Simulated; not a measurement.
Input

```yaml
crystal:
  lattice:
    - [4.21808302, 0.0, 0.0]
    - [-2.10904151, 3.6529670506, 0.0]
    - [0.0, 0.0, 2.2539641631]
  atoms:
    - { symbol: V, position: [0.0, 0.0, 0.0] }
    - { symbol: V, position: [0.3333333333, 0.6666666667, 0.5] }
    - { symbol: V, position: [0.6666666667, 0.3333333333, 0.5] }
hamiltonian:
  xc: pbesol
  pseudopotentials:
    kind: paw
    paw:
      V: "pseudopotentials/V.paw"
basis:
  ecutwfc: 420
  fft_grid_basis: typed
kpoints:
  mp_grid: { grid: [9, 9, 15], shift: [0, 0, 0] }
magnetization:
  spin_polarized: false
scf:
  occupations: { method: fermi_dirac, width: 0.1 }
  lower_state_search: "off"
output:
  stress: true
```

Output

```
Warning: the record states the generating functional pbe (its physics header spells it `PBE`), which answers neither for hamiltonian.xc's functional nor for the pbesol family's — results may be inconsistent (PPs are generated against a specific XC)
Engine: dft, x86_64-unknown-linux-gnu
Pseudopotentials: kind: paw
Pseudopotential: V, paw, valence charge 13, recommended cutoff 420 eV (normal) 
Functional definition: PBEsol
  exchange = pbesol_x
  correlation = pbesol_c
Crystal: 3 atoms, lattice volume = 34.730 Å³
Basis set: ecut = 420 eV, 673 PW (Γ)
Bands: 24, of which v1, the nominal top of the filled ones, is band 20 counted from 1 (19 counted from 0)
Symmetry: 24 space group operations
Space group: P6/mmm (ITA 191), of the structure as read, at distance tolerance 3.3e-5 Å
k-points: 96 of 1215
Non-local potential: V, projectors of the file, l = 0: 3, l = 1: 2, l = 2: 3, l = 3: 1
PAW form: soft (Blöchl's): semilocal exchange-correlation on the pseudo side does not see the compensation charge
PAW frozen core: V, regenerated for the run's functional, and the local potential with it (the file was generated under x = pbe(κ = 0.804, μ = 0.2195149727645171), c = pbe(β = 0.06672455060314922))
PAW one-centre angular grid: V, 590 points (default); XC on 64 Gauss nodes
Initial density: superposition of atomic densities (neutral atoms: chi_scale 0, normalization atom), corrected by the library's trained network
Initial wavefunctions: pseudopotential atomic-orbital guess
Functional: x = pbesol(κ = 0.804, μ = 0.12345679012345678), c = pbesol(β = 0.046)
SCF iter   1: F=—  HF=-8655.119955 eV  |F-HF|=—  |Δ(HF+E_count)|=         —  Δρ=1.00e-2  dr2=1.70e-2  ethr=1.77e-3  ⟨swp⟩=3.4  Hψ=7480  notcnv=0
SCF iter   2: F=—  HF=-8655.115314 eV  |F-HF|=—  |Δ(HF+E_count)|=   4.64e-3  Δρ=4.91e-3  dr2=3.96e-3  ethr=4.35e-5  ⟨swp⟩=2.4  Hψ=4224  notcnv=0
SCF iter   3: F=—  HF=-8655.114493 eV  |F-HF|=—  |Δ(HF+E_count)|=   8.21e-4  Δρ=6.58e-4  dr2=6.74e-5  ethr=1.02e-5  ⟨swp⟩=2.3  Hψ=3368  notcnv=0
SCF iter   4: F=—  HF=-8655.114498 eV  |F-HF|=—  |Δ(HF+E_count)|=   4.51e-6  Δρ=1.62e-4  dr2=6.06e-6  ethr=1.73e-7  ⟨swp⟩=2.0  Hψ=4193  notcnv=0
SCF iter   5: F=—  HF=-8655.114497 eV  |F-HF|=—  |Δ(HF+E_count)|=   2.58e-7  Δρ=1.91e-5  dr2=3.75e-8  ethr=1.55e-8  ⟨swp⟩=2.7  Hψ=4096  notcnv=0
SCF iter   6: F=-8655.114497 eV  HF=-8655.114497 eV  |F-HF|=2.10e-8  |Δ(HF+E_count)|=   9.90e-8  Δρ=9.46e-6  dr2=2.55e-8  ethr=9.61e-11  ⟨swp⟩=3.5  Hψ=6643  notcnv=0
SCF 1 converged in 6 iterations: F = -8655.114497 eV  dr2 = 2.55e-8
SCF converged after 6 iterations
Free energy (F): -8655.114497 eV
Harris-Foulkes:  -8655.114497 eV  (|F-HF|=2.10e-8)
Internal energy: -8655.020986 eV  (E = F + TS)
E sigma→0 (E₀):  -8655.067741 eV
Entropy (-TS):   -0.093512 eV (-31.171 meV/atom)
Fermi energy:    19.716776 eV
--- Per-component energies (eV) ---
  E_band       = -312.283869
  E_kinetic    = 1024.499605
  E_local      = -2395.147461  (includes V_loc(G=0)·N_el)
  E_nonlocal   = -127.216875
  E_hartree    = 1143.068491
  E_xc         = -393.056253
  E_vxc        = -500.804136  (∫ρ·V_xc dr)
  E_paw        = -3263.914964  (= ΣΔE_a)
  E_vpaw       = -599.744953  (= ΣTr[D̂ρ^β])
  E_aug_tail   = 0.000818  (compensation charges beyond the density's cutoff)
  E_ewald      = -4643.703384
  E_core_change = 0.449037  (= ΣΔE_core)
  E_smearing   = -0.093512  (= −TS)
  E_closure    = -0.000000  (closes the sum)
  Σ components = -8655.114497   (vs F -8655.114497, Δ=0.00e0)
--- Stress (GPa, compression-positive) ---
       30.350493       0.000000       0.000000
        0.000000      30.350493       0.000000
        0.000000       0.000000      31.083058
  P = ⅓ Tr σ = 30.5947 GPa (305.947 kbar)
```

Cost: the PBEsol equation of state behind this (3 atoms in its input) took 1 s of wall time on 2 threads (processor not recorded). The program was a development build.
